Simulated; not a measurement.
Theory: DFT PBE, scalar-relativistic, plane waves, PAW. The screen uses 420 eV, coarse Γ-centred meshes (up to 0.6 Å⁻¹ on the start cell), Gaussian smearing of 0.2 eV, tolerances of 0.08 eV/Å and 0.8 GPa and 16 steps at most, with the symmetry of each start kept. No spin polarisation. Energies are free energies per atom, good to about 0.1 eV/atom between metallic cells, end volumes are rough, and groups of ends are read at 0.1 Å.

Two trial cells of Ta5Ti3, not yet relaxed:

A.

```
CELL_PARAMETERS angstrom
3.49186 2.01602 3.11640
-3.49186 2.01602 3.11640
0.00000 -4.03205 3.11640
ATOMIC_POSITIONS crystal
Ti 0.00000 0.00000 0.50000
Ti 0.50000 0.00000 0.00000
Ti 0.00000 0.50000 0.00000
Ta 0.50000 0.50000 0.00000
Ta 0.00000 0.50000 0.50000
Ta 0.50000 0.00000 0.50000
Ta 0.25491 0.25491 0.25491
Ta 0.74509 0.74509 0.74509
```

B.

```
CELL_PARAMETERS angstrom
4.16311 0.00000 0.00000
-2.08156 3.60536 0.00000
0.00000 0.00000 9.26289
ATOMIC_POSITIONS crystal
Ti 0.50000 0.00000 0.00000
Ti 0.00000 0.50000 0.00000
Ti 0.50000 0.50000 0.00000
Ta 0.33333 0.66667 0.25020
Ta 0.66667 0.33333 0.25020
Ta 0.66667 0.33333 0.74980
Ta 0.33333 0.66667 0.74980
Ta 0.00000 0.00000 0.50000
```

Problem. Which is lower as given, and which after relaxing?

Solution. As given, B is lower by 1.36 eV/atom. Relaxed, A is lower by 0.69 eV/atom, so the order turns round. A goes from R-3m at 16.5 Å³/atom to R-3m at 18.2 Å³/atom and gains 3.65 eV/atom. B goes from P6/mmm at 17.4 Å³/atom to P6/mmm at 20.3 Å³/atom and gains 1.59 eV/atom. The closest pair in A goes from Ta–Ta at 2.15 Å to Ta–Ta at 2.77 Å. The closest pair in B goes from Ti–Ti at 2.08 Å to Ti–Ti at 2.45 Å. At the end: counting all near atoms (those within 1.25 times the shortest distance at each site; a plus sign parts nearer from farther groups; a slash parts the counts of unlike sites), A has Ta 8/8+4, Ti 8+4 and B has Ta 10/12, Ti 4+4. The lowest end among all the guesses of this search lies 0.17 eV/atom under the better of the two.

These runs have no spin–orbit coupling, which can matter for Ta.

Timing: of two of the runs behind this (PBE cell relaxation; inputs of 8 atoms), the shorter needed 66 s of wall time and the longer 87 s, on one thread of Intel Xeon Platinum 8259CL (Skylake/Cascade Lake). Launch command: `dft run input.yaml --threads 1 --pin off --max-ram 2560MiB --backend cpu --events-out ev --progress --plain --runs-dir out`. The hosts were shared with other jobs. The program was a development build.
